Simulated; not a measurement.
All numbers below come from DFT PBE, scalar-relativistic, plane waves, PAW. All cells share a 420 eV cutoff and Γ-centred k meshes spaced at most about 0.3 Å⁻¹ (about 0.25 or finer for metals, 2π included). No spin polarisation.

Each guess is relaxed in cell and atoms at zero pressure, on a coarse mesh first where it starts far from rest and then on a converged one. The steps can't lower the symmetry of the start, but it can rise. Energies are static (0 K, no zero-point motion).

Two unrelaxed guesses for Ga2Te3O:

A.

Space group R-3m:H (No. 166). a = 6.222 Å, b = 6.222 Å, c = 14.767 Å, α = 90.00°, β = 90.00°, γ = 120.00°
```tsv
atom	site	symmetry	x	y	z
Ga	6c	3m	0.3333	0.6667	0.2924
Te	9d	.2/m	0.8333	0.1667	0.1667
O	3a	-3m	0.0000	0.0000	0.0000
```

B.

Space group P6mm (No. 183). a = 6.195 Å, b = 6.195 Å, c = 4.576 Å, α = 90.00°, β = 90.00°, γ = 120.00°
```
atom  site  symmetry       x       y       z
  Ga    2b       3m. 0.6667  0.3333  0.4961
  Te    3c       2mm  0.0000  0.5000  0.9950
   O    1a       6mm  0.0000  0.0000  0.1926
```

Question: Which guess leads to the lower structure, and by how much?

Answer: A ends lower, by 0.30 eV/atom. A: R-3m at 27.5 Å³/atom → R-3m at 24.1 Å³/atom; B: P6mm at 25.3 Å³/atom → P6mm at 30.8 Å³/atom. Counting O or Te atoms around Ga (for each partner element, those within 1.25 times its shortest distance or 1.15 times the sum of covalent radii, where it is the nearest in units of that sum or under 1.3; a plus sign parts groups by distance over the sum of covalent radii; the shortest distance is added where it exceeds 1.18 times the sum of covalent radii), the end of A has Ga 3 and the end of B has Ga 3+3 from 3.1 Å. The end of B holds Te–Te nets (shortest 3.01 Å); in the end of A the shortest Te–Te distance is 3.69 Å. End of A. Conventional cell: a = 7.485 Å, c = 8.956 Å. Ga has 1 Ga at 2.51 Å, 3 Te at 2.77 Å and 1 O at 3.23 Å; Te is surrounded by 2 O at 2.63 Å and 2 Ga at 2.77 Å; O is surrounded by 6 Te at 2.63 Å and 2 Ga at 3.23 Å. End of B. Conventional cell: a = 6.018 Å, c = 5.889 Å. Ga is surrounded by 3 Te at 3.08 Å, 3 Ga at 3.47 Å and 3 Te at 3.77 Å; Te has 4 Te at 3.01 Å, 2 O at 3.01 Å, 2 Ga at 3.08 Å and 2 Ga at 3.77 Å; around O lie 6 Te at 3.01 Å (long against the sum of covalent radii).

Ends held by symmetry can be saddle points. Neither end is the lowest form computed: that has space group P-3m1 (No. 164) and lies 193 meV/atom below the better end. Even the lowest of the cells shown lies +0.09 eV/atom against the elements. Weakly bound directions are ill-defined at this level, which has no dispersion term (P6mm), and this can change margins and order among such cells. Spin–orbit coupling, which can matter for Te, is left out. Some candidate types were left out of the draw beforehand, so a known form may be missing.
